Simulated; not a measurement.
Computed with DFT PBE, scalar-relativistic, plane waves, PAW. Settings: cutoff 420 eV, Γ-centred meshes spaced at most about 0.3 Å⁻¹, and about 0.25 Å⁻¹ or finer for metals (2π included), Gaussian smearing. No spin polarisation.

Temperature and zero-point effects are left out.

Two relaxed structures of GeSb₂Te₄:

A.

```yaml
crystal:
  lattice:
    - [-3.06648, 3.06648, 6.06962]
    - [3.06648, -3.06648, 6.06962]
    - [3.06648, 3.06648, -6.06962]
  atoms:
    - { symbol: Ge, position: [0.00000, 0.00000, 0.00000] }
    - { symbol: Sb, position: [0.25000, 0.75000, 0.50000] }
    - { symbol: Sb, position: [0.75000, 0.25000, 0.50000] }
    - { symbol: Te, position: [0.75162, 0.75162, 0.00000] }
    - { symbol: Te, position: [0.24838, 0.24838, 0.00000] }
    - { symbol: Te, position: [0.00000, 0.50000, 0.50000] }
    - { symbol: Te, position: [0.50000, 0.00000, 0.50000] }
```

B.

```yaml
crystal:
  lattice:
    - [2.15413, 1.24369, 14.09883]
    - [-2.15413, 1.24369, 14.09883]
    - [0.00000, -2.48737, 14.09883]
  atoms:
    - { symbol: Ge, position: [0.00000, 0.00000, 0.00000] }
    - { symbol: Sb, position: [0.42139, 0.42139, 0.42139] }
    - { symbol: Sb, position: [0.57861, 0.57861, 0.57861] }
    - { symbol: Te, position: [0.12840, 0.12840, 0.12840] }
    - { symbol: Te, position: [0.29317, 0.29317, 0.29317] }
    - { symbol: Te, position: [0.70683, 0.70683, 0.70683] }
    - { symbol: Te, position: [0.87160, 0.87160, 0.87160] }
```

Problem. Which is lower in energy, and by how much?

Solution. B is lower, by 134 meV/atom. A has space group I4/mmm (No. 139), 32.6 Å³/atom and no gap on its mesh; B has space group R-3m (No. 166), 32.4 Å³/atom and a gap of 0.49 eV. Counting all near atoms (for each partner element, those within 1.25 times its shortest distance or 1.15 times the sum of covalent radii, where it is the nearest in units of that sum or under 1.3; a slash parts the counts of unlike sites), A has Ge 6, Sb 6, Te 4/5 and B has Ge 6, Sb 6, Te 3/6. Both come from invented guesses.

Weakly bound directions are ill-defined at this level, which has no dispersion term (R-3m), and this can change margins and order among such cells. These runs have no spin–orbit coupling, which can matter for Sb and Te. Kohn–Sham gaps at this level usually fall short of measured ones. The missing spin–orbit coupling can work the other way here. Cells relaxed within their symmetry can be saddle points.
